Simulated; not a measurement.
## TaH: forces and stress of a distorted cell

This is artificial TaH in a simple cubic array of dimers (box 2.5 bond lengths wide), strained and with atoms displaced.

Theory: DFT, PBE, all-electron full-potential LAPW, scalar-relativistic, point nucleus (development build). Sampling: 2×2×2 (half-step shift) mesh with 0.15 eV Fermi–Dirac smearing (a coarse mesh, not converged over the zone). In metals such a mesh can move stress, forces and moments by their own size. Spin-restricted. Thinly bonded d atoms may carry moments, which this run forbids.

```
CELL_PARAMETERS angstrom
3.66938 -0.01221 -0.02089
-0.01221 3.67820 -0.05143
-0.02089 -0.05143 3.61351
ATOMIC_POSITIONS crystal
Ta 0.35727 0.62457 0.17771
H 0.61018 0.86078 0.36896
```

Forces in eV/Å:
```
Ta1  -5.120 -4.662 -3.439
H2    5.120  4.662  3.439
```

Stress xx yy zz yz xz xy in GPa, positive in compression: 5.00 2.83 -2.97 9.17 10.45 14.37.

```yaml
All-electron_E_−_TS_for_this_scheme: -424639.180 eV
Pressure: 1.62 GPa
Largest_force: 7.732 eV/Å
```
